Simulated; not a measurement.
Below is a relaxed structure of Si3Ge2C5. The cell was found from a structure generator's guess, not taken from experiment.

These are results of an electronic-structure code, DFT PBE, scalar-relativistic, plane waves, PAW, not measurements. Cutoff 420 eV, Γ-centred mesh, Gaussian smearing, no spin polarisation.

```
CELL_PARAMETERS angstrom
3.15899 0.00000 0.00000
-1.57949 2.73576 0.00000
0.00000 0.00000 12.92917
ATOMIC_POSITIONS crystal
Si 0.00000 0.00000 0.80562
Si 0.33333 0.66667 0.00081
Si 0.66667 0.33333 0.19543
Ge 0.00000 0.00000 0.39534
Ge 0.33333 0.66667 0.60285
C 0.00000 0.00000 0.95322
C 0.66667 0.33333 0.34130
C 0.33333 0.66667 0.14792
C 0.00000 0.00000 0.54907
C 0.33333 0.66667 0.75843
```

Formation energies are uncorrected and refer to the elements' standard structures at the same level.

(1) Find its symmetry and describe it.

(2) How far does it lie from the elements in energy?

(3) Is it a metal?

## Answers

(1) P3m1 (No. 156). Conventional cell: a = 3.159 Å, c = 12.929 Å. Si on its first site has 4 C at 1.91–1.92 Å; Si on its second site is surrounded by 4 C at 1.90–1.92 Å; Ge on its first site is surrounded by 4 C at 1.95–1.99 Å; C on its first site has 4 Si at 1.91–1.92 Å; 6 more sites not described.

(2) +0.074 eV/atom. A positive value: parting into the elements would lower its energy.

(3) No, the gap on the 12×12×2 mesh is 1.70 eV.

The last run used a 12×12×2 mesh (in the run's order of axes) for its 10-atom cell and Gaussian smearing of 0.02 eV. Kohn–Sham gaps at this level usually fall short of measured ones. The reference form of C is held partly by dispersion forces, which this level lacks. A structure relaxed within its symmetry needn't be a true minimum.

Wall-clock times with 10 atoms in the input, where recorded: PBE single point, 13 s; PBE cell relaxation (2 runs), 96 s to 2 min each. They ran on one thread of Intel Xeon at 2.5 GHz (Skylake/Cascade Lake). Launch command: `dft run input.yaml --threads 1 --pin off --max-ram 2560MiB --backend cpu --events-out ev --progress --plain --runs-dir out`. This isn't a like-for-like benchmark. The hosts were shared, and the program was a development build.
